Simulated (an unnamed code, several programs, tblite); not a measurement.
Energy against volume for LuN in the rocksalt structure, at fixed shape and fractional coordinates, computed by several methods (PBE and r2SCAN, where shown, with plane waves in the unnamed code); the cell shown is that of r2SCAN. It is cubic, Fm-3m (No. 225); a = 4.738 Å in the conventional setting, 13.29 Å³ an atom. Around Lu lie 6 N at 2.37 Å; around N lie 6 Lu at 2.37 Å. (Simulation; spin polarisation is off.) Energies count from each curve's lowest point; fits are third-order Birch-Murnaghan.

```
CELL_PARAMETERS angstrom
0.00000 2.36891 2.36891
2.36891 0.00000 2.36891
2.36891 2.36891 0.00000
ATOMIC_POSITIONS crystal
Lu 0.00000 0.00000 0.00000
N 0.50000 0.50000 0.50000
```

r2SCAN, on the shape of its own relaxed cell:
```
V (Å³/atom)  E (meV/atom)
     12.496         30.26
     12.895          7.18
     13.294          0.00
     13.692          6.73
     14.091         25.43
```
V₀ = 13.29 Å³ an atom and B₀ = 185 GPa.

GFN2-xTB (tblite), on the shape of the cell shown, as a cluster of 64 atoms at the zone centre:
```csv
V (Å³/atom),E (meV/atom)
11.698,153.16
12.496,74.66
13.294,28.85
14.091,5.65
14.889,0.00
```
The lowest point is an end point, so the minimum isn't bracketed.

PBE, on the shape of its own relaxed cell:
```
V (Å³/atom)  E (meV/atom)
     12.683         28.82
     13.088          6.81
     13.492          0.00
     13.897          6.04
     14.302         23.05
```
V₀ = 13.49 Å³ an atom and B₀ = 170 GPa.

GFN1-xTB (tblite), on the shape of the cell shown, as a cluster of 64 atoms at the zone centre:
```
V (Å³/atom)  E (meV/atom)
     11.698        142.95
     12.496         78.80
     13.294         37.61
     14.091         12.60
     14.889          0.00
```
The lowest point is an end point, so the minimum isn't bracketed.

light PBE (260 eV, its own mesh), on the shape of the cell shown:
```csv
V (Å³/atom),E (meV/atom)
12.230,98.69
12.762,53.85
13.294,0.00
13.825,46.28
14.357,74.99
14.889,93.28
```
The points scatter about a smooth fit, as a low cutoff and a light mesh can make them, so no fit is quoted.

Wall-clock times, where recorded: PBE single point in the unnamed code (11 runs, 2 atoms), 0.33 to 0.85 s each on 2 threads; r2SCAN single point in the unnamed code (5 runs, 2 atoms), 1.5 to 1.9 s each on 2 threads. They ran on Arm Neoverse V1. Each time covers all that its run computed. The hosts were shared with other jobs. The unnamed code was a development build.
